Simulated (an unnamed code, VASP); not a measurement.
# Al95N95O (V_Al-O_N): VASP beside the unnamed code, part 2 of 2

One calculation is typed for both programs; each brings its own data sets. How far apart do they land? Of the first pair: The structure shown is the start of the unnamed-code relaxation below; VASP solves that cell, so the two are compared at the walk's first step.

VASP 6.6.1 and the unnamed code.

So far. Step 3 (VASP: single point, PBE, start cell, pair 1): The run ends at a pressure of 0.88 GPa, with forces up to 3.0 eV/Å.

### Step 6. VASP: single point, PBE, relaxed atoms in a fixed cell, pair 2

Level of this step: PBE, spin-polarised from a ferromagnetic start; plane waves and PAW (Al, N, O) (VASP).

The same cell, functional, mesh and smearing now go to VASP, with its own data sets.

Contents of INCAR:

```
SYSTEM = Al95N95O
PREC = Accurate
ENCUT = 520
EDIFF = 1E-06
NELM = 200
ISMEAR = -1
SIGMA = 0.01
LREAL = Auto
ALGO = Normal
GGA = PE
NELECT = 767
NBANDS = 528
ISPIN = 2
MAGMOM = -0 -0 0 -0 0 0 0 -0 0 -0 0 0 -0 0 -0 -0 0 0 0 -0 -0 0 0 0 -0 -0 0 0 0 -0 -0 0 -0 -0 0 0 -0 -0 0 0 0 0 -0 0 0 0 0 0 -0 0 -0 -0 0 0 0 0 -0 0 0 0 -0 -0 -0 0 0 0 0 -0 0 -0 0 0 -0 0 -0 -0 -0 -0 -0 0 -0 0 0 -0 -0 -0 0 0 0 0 0 0 0 0 0 0 0 0 0 -0 0 0 0 0.03 -0 0 0 -0 -0 0 -0 -0 0 0 0 0 0 0 0 -0 0 0 0.01 0 0 0 0.23 0.09 0.01 -0 0 0 0.01 0 0 0 0 0 0 0 0 0 0 0 0 0 -0 0 0 0 0.24 -0 0.01 0 0 0 0 0 -0 0 0 0 0 -0 0 -0 0 0 -0 0 -0 0 0 0 0.03 -0 0 -0 0 -0 0.01 -0 0 0 0 0 0 0 0 0 0
LORBIT = 11
LWAVE = .FALSE.
LCHARG = .FALSE.
ISIF = 2
NUPDOWN = 1
LASPH = .TRUE.
GGA_COMPAT = .FALSE.
NCORE = 4
```

Contents of POSCAR:

```
Al95N95O
1.0
   12.5209048400      0.0000000115      0.0000000000
   -6.2604524300     10.8434216742      0.0000000000
    0.0000000000      0.0000000000     15.0539412300
Al N O
95 95 1
Direct
    0.1669012687      0.0835344749      0.1654598179
    0.0839911145      0.1674963563      0.3319466861
    0.1659519758      0.0820998949      0.4988993778
    0.0847854714      0.1674761654      0.6655737148
[... 4 atom lines left out ...]
    0.1684791352      0.3337717820      0.4999307624
[... 16 atom lines left out ...]
    0.3331896584      0.1662757804      0.3317018993
    0.4162482695      0.0820834772      0.4989054763
    0.3345663213      0.1690019024      0.6668115879
[... 3 atom lines left out ...]
    0.3339859813      0.4169472916      0.3337247148
    0.3346274495      0.4165922219      0.6650915760
[... 4 atom lines left out ...]
    0.4174717370      0.5831676327      0.4996225354
[... 10 atom lines left out ...]
    0.5836103869      0.1674911998      0.3319447146
[... 1 atom line left out ...]
    0.5828046062      0.1674653184      0.6655897406
[... 3 atom lines left out ...]
    0.5830365660      0.4169342255      0.3336709392
    0.6654219630      0.3337181983      0.4999713828
    0.5821167486      0.4166037569      0.6651315625
[... 3 atom lines left out ...]
    0.5832746758      0.6664494683      0.3323742014
    0.6658136395      0.5832354284      0.4996549449
    0.5833855389      0.6666657361      0.6659707625
[... 33 atom lines left out ...]
    0.1666612987      0.0832330944      0.2928956519
    0.0849937604      0.1665849982      0.4593381498
    0.1679370299      0.0836264377      0.6251090455
[... 3 atom lines left out ...]
    0.1664213632      0.3329391566      0.2915467143
    0.0819393095      0.4159517207      0.4599340390
    0.1662472839      0.3333816601      0.6269272620
[... 10 atom lines left out ...]
    0.0825933540      0.9157896771      0.4598091928
[... 4 atom lines left out ...]
    0.4166821281      0.0832347475      0.2928970422
    0.4158119632      0.0836172758      0.6251129553
    0.3316323135      0.1631422985      0.7950595106
[... 2 atom lines left out ...]
    0.4160147787      0.3319276480      0.2935138710
    0.3250270502      0.4262718476      0.4555192107
    0.4167878503      0.3333905176      0.6439454379
    0.3318117955      0.4188539775      0.7945006511
[... 2 atom lines left out ...]
    0.4176028512      0.5839991606      0.2914243571
[... 1 atom line left out ...]
    0.4173541489      0.5847918615      0.6269193155
[... 4 atom lines left out ...]
    0.3333051349      0.9157895302      0.4598091329
[... 5 atom lines left out ...]
    0.5816951226      0.1665850406      0.4593423314
[... 4 atom lines left out ...]
    0.6666222659      0.3329455248      0.2915569013
    0.6014156911      0.4262966886      0.4555214256
    0.6672643447      0.3333790014      0.6269421705
    0.5871889818      0.4188668298      0.7945226889
[... 2 atom lines left out ...]
    0.6665047331      0.5839911749      0.2914334157
    0.5842361622      0.6683701942      0.4595538260
    0.6675620190      0.5847962843      0.6269292313
[... 16 atom lines left out ...]
    0.8340960207      0.4159532262      0.4599328146
[... 15 atom lines left out ...]
    0.3208247508      0.1415282939      0.4527913039
```

Contents of KPOINTS:

```
Automatic mesh
0
Gamma
1 1 1
0 0 0
```

Potentials, in the order of the species: Al, N and O (PBE family, release 64).

Launch:

```console
$ mpirun -np 16 vasp_gam
```

The log of the run:

```text
[... set-up lines as in an earlier step ...]
 entering main loop
       N       E                     dE             d eps       ncg     rms          rms(c)
DAV:   1     0.543046659614E+04    0.54305E+04   -0.40634E+05  2128   0.140E+03
DAV:   2    -0.102316704643E+04   -0.64536E+04   -0.60789E+04  2704   0.314E+02
DAV:   3    -0.162209120516E+04   -0.59892E+03   -0.59296E+03  2552   0.985E+01
DAV:   4    -0.163489175001E+04   -0.12801E+02   -0.12750E+02  2536   0.157E+01
DAV:   5    -0.163514647206E+04   -0.25472E+00   -0.25439E+00  2576   0.220E+00BRMIX: very serious problems
 the old and the new charge density differ
 old charge density:   766.00000 new  766.99999
    0.836E+01
DAV:   6    -0.140967553869E+04    0.22547E+03   -0.92657E+02  2488   0.343E+01    0.298E+01
DAV:   7    -0.141028593596E+04   -0.61040E+00   -0.34527E+01  2408   0.728E+00    0.208E+01
DAV:   8    -0.140948364112E+04    0.80229E+00   -0.39188E+00  2600   0.367E+00    0.102E+01
DAV:   9    -0.141073581259E+04   -0.12522E+01   -0.10805E+01  2544   0.249E+00    0.894E+00
[...]
DAV:  26    -0.140981742536E+04    0.80764E-05   -0.10676E-05  2208   0.596E-03    0.125E-02
DAV:  27    -0.140981742877E+04   -0.34125E-05   -0.30045E-06  1816   0.294E-03    0.421E-03
DAV:  28    -0.140981742895E+04   -0.18446E-06   -0.12753E-06  1280   0.113E-03
   1 F= -.14098174E+04 E0= -.14098120E+04  d E =-.108336E-01  mag=     0.9998
```

Parts of OUTCAR (step 6):

```text
 magnetization (x)
# of ion       s       p       d       tot
------------------------------------------
    1       -0.000  -0.000   0.000  -0.000
    2       -0.000  -0.000   0.000  -0.000
    3       -0.000   0.000   0.000   0.000
    4       -0.000  -0.000   0.000  -0.000
    5        0.000   0.000   0.000   0.000
    6        0.000   0.000   0.000   0.000
[...]
189        0.000   0.000   0.000   0.000
  190       -0.000   0.000   0.000   0.000
  191       -0.000   0.000   0.000   0.000
--------------------------------------------------
tot          0.016   0.646   0.000   0.662
```

The run ends at a pressure of 0.70 GPa, with forces up to 0.015 eV/Å.

### Step 7. Comparison

What differs besides the data sets and the points named for the pairs above, as far as they apply: site moments are counted in spheres of each program's own size. Total energies have different zeros and are not compared.

Compared:

| quantity | unnamed code | VASP | difference |
| --- | --- | --- | --- |
| total moment, fixed by the input (μB) | 1.00 | 1.00 | 0.00 |
| moment on N151 (μB) | 0.24 | 0.23 | 0.00 |
| moment on N127 (μB) | 0.23 | 0.23 | +0.01 |
| moment on N128 (μB) | 0.09 | 0.09 | 0.00 |

The largest component of a force difference here is 12 meV/Å. The cell carries a charge of -1 e against a uniform background, so its pressure also hangs on how the neutralising background is counted, and in a defect's cell a gap may be the spacing between its levels.

### Step 8. Outcome

| Property | Result |
| --- | --- |
| r.m.s. force difference (single point, PBE, start cell, pair 1) | 0.41 % of the r.m.s. force |
| difference in moment on N127 (single point, PBE, relaxed atoms in a fixed cell, pair 2) | 0.0060 μB |

What this shows: The r.m.s. force difference is 0.41 % of the r.m.s. force (single point, PBE, start cell, pair 1), within the 3 % picked in this series as the mark of a large difference. Such differences can come from data sets, numerical settings and the points named under the comparisons, not from the functional's error against experiment.

[Lines on the potential files, build, host, timing and source positions are cut from VASP's logs without a mark.]

[Logs are printed without paths, hosts, clocks, repeated set-up lines and the standing remarks that a program may print on its own settings, such as how far it seeks lower states.]

[Hosts, paths, dates, database ids (printed as entryN), source tags and the programs' standing remarks are cut or masked in the printed files.]

[VASP runs that did not converge can be left out without a line of their own.]
